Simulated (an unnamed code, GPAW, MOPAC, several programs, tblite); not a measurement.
# What each method gives for GeF2 (1T monolayer)

A free-standing 1T monolayer of GeF2, relaxed with r2SCAN in the unnamed code, was computed with several methods. In-plane lattice: a = 3.570 Å, b = 3.570 Å, γ = 120.0°; thickness between the outer nuclei 1.89 Å. Ge has 6 F at 2.27 Å; F has 3 Ge at 2.27 Å. All values are calculated for a non-magnetic cell, which may be hypothetical.

```
Ge F
1.0
     3.57002    0.00000    0.00000
    -1.78501    3.09173    0.00000
     0.00000    0.00000   27.73327
Ge F
1 2
Direct
  0.00000 0.00000 0.32452
  0.33333 0.66667 0.35865
  0.66667 0.33333 0.29039
```
The sheet repeats along a and b alone.

Gaps and times are for a single point on this cell. Times are rough, from shared hosts (Arm Neoverse V1), and each method has its own mesh and cell size. PM6 (MOPAC), PM7 (MOPAC), GFN1-xTB (tblite), GFN2-xTB (tblite) treat a cluster of cells at its zone centre, which samples few k points: where these miss a band edge, the gap comes out too large for that reason alone. Gaps from k meshes are read at a limited set of points (mesh, symmetry points, PBE's band edges), so each method's own least gap may be somewhat smaller. xTB and the PM methods were fitted mostly to molecules, and can miss a solid's gap by electronvolts. Minimal bases can be far off for gaps. GLLB-SC's gap includes the derivative discontinuity. d marks a direct gap, i an indirect one (no mark: not told apart).

| method | kind | gap (eV) | atoms computed | processor time |
| --- | --- | --- | --- | --- |
| PM6 (MOPAC) | semi-empirical | 9.83 | 27 | – |
| PM7 (MOPAC) | semi-empirical | 10.25 | 27 | – |
| GFN1-xTB (tblite) | tight binding | 1.33 | 27 | – |
| GFN2-xTB (tblite) | tight binding | 5.71 | 27 | – |
| light PBE (260 eV and a coarse mesh) | light plane-wave | 2.67 i | 3 | 2.5 s |
| PBE/single zeta (GPAW) | small basis | 1.73 i | 3 | – |
| PBE | semilocal | 2.60 i | 3 | 7.7 s |
| r2SCAN | semilocal | 2.86 i | 3 | 24 s |
| GLLB-SC (GPAW) | model potential | 4.80 | 3 | – |

Against r2SCAN (2.86 eV) and with closed or daggered gaps left aside, the nearest gap at the points sampled is that of light PBE (260 eV and a coarse mesh) (-0.19 eV) and the farthest that of PM7 (MOPAC) (+7.39 eV). r2SCAN is only a yardstick of convenience: semilocal gaps usually lie below measured ones, which GLLB-SC and hybrids aim to mend.

The runs are scalar-relativistic, without spin-orbit coupling.
